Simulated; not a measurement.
# ScAl₃N₄ polymorphs, one row open

The calculation used an electronic-structure code, DFT PBE, scalar-relativistic, plane waves, PAW. All cells share a 420 eV cutoff and Γ-centred k meshes spaced about 0.3 Å⁻¹ or finer (0.25 for metals, 2π included). No spin polarisation.

All energies are static (0 K, no zero-point motion). Rows are sorted by volume; energies count from the lowest form computed. Coordination counts N atoms around Al and Sc (those within 1.25 times the shortest such distance or 1.15 times the sum of covalent radii, 1.27 where that leaves under three; a plus sign parts nearer from farther groups).

```tsv
row	form	source	atoms	coordination	V (Å³/atom)	gap on mesh (eV)	ΔE (meV/atom)
1	P3m1	invented	8	Sc 3+3, Al 4	11.1	3.03	19
2	Pmn2_1	invented	16	Sc 4, Al 4	11.5	3.68	0
3	P6_3mc	invented	16	Sc 4, Al 4	11.5	3.69	?
4	Cm	invented	8	Sc 4, Al 4	11.6	3.58	38
5	I-42m	invented	8	Sc 4, Al 4	11.6	2.90	54
6	P-43m	invented	8	Sc 4, Al 4	11.6	3.26	72
```

The cell of row 3:

```
Sc Al N
1.0
     6.48494    0.00000    0.00000
    -3.24247    5.61612    0.00000
     0.00000    0.00000    5.06974
Sc Al N
2 6 8
Direct
  0.66667 0.33333 0.98623
  0.33333 0.66667 0.48623
  0.83758 0.67516 0.49910
  0.83758 0.16242 0.49910
  0.32484 0.16242 0.49910
  0.67516 0.83758 0.99910
  0.16242 0.83758 0.99910
  0.16242 0.32484 0.99910
  0.84328 0.68656 0.87470
  0.84328 0.15672 0.87470
  0.66667 0.33333 0.41238
  0.31344 0.15672 0.87470
  0.68656 0.84328 0.37470
  0.15672 0.84328 0.37470
  0.33333 0.66667 0.91238
  0.15672 0.31344 0.37470
```

Q: Estimate the missing energy, and say where the row ranks.

A: 13 meV/atom, which puts it above row 2 and below row 1. Counting N atoms around Al and Sc, row 3 and the lowest form (row 2) both have Sc 4, Al 4.

An observed structure of this formula, if there is one, may be missing.

Kohn–Sham gaps at this level usually fall short of measured ones. Cells relaxed within their symmetry can be saddle points. Some structure types and database cells were kept out of the candidates from the start, so a known form may be missing.

The lowest form computed, Pmn2_1, keeps both metals four-coordinate, whereas the densest, P3m1, gives Sc a 3+3 environment at a cost of only 19 meV/atom. This small penalty reflects competing preferences: Al³⁺ suits the tetrahedral sites of wurtzite AlN, while the larger Sc³⁺ favours the sixfold coordination of rocksalt ScN. Pressure would probably favour P3m1 through its smaller volume.

Coordination alone doesn't set the order, since the tetrahedral forms extend up to 72 meV/atom. Both cations are trivalent, so exchanging them leaves the formal charge balance around N unchanged; the spread more likely comes from size-mismatch strain and the stacking of the tetrahedral network. The high energies of I-42m and P-43m would fit zincblende-like stacking, which is less favourable than wurtzite in AlN. The estimated 13 meV/atom for P6_3mc is plausible for a wurtzite-like ordering, but too close to the P3m1 value to secure their relative order. None of these energies tests stability against separation into AlN and ScN.

Wall time of the runs, where recorded: PBE cell relaxation (12 runs, 8 to 16 atoms), 4.3 to 71 s each on one thread; PBE phonon run, 4.6 min on 3 threads. They ran on Intel Xeon 6975P-C (Granite Rapids). Launch command of the longest: `dft run input.yaml --threads 3 --pin off --max-ram 7680MiB --backend cpu --events-out ev --progress --plain --runs-dir out`. This isn't a like-for-like benchmark. The hosts were shared, so the times are rough. The program was a development build.
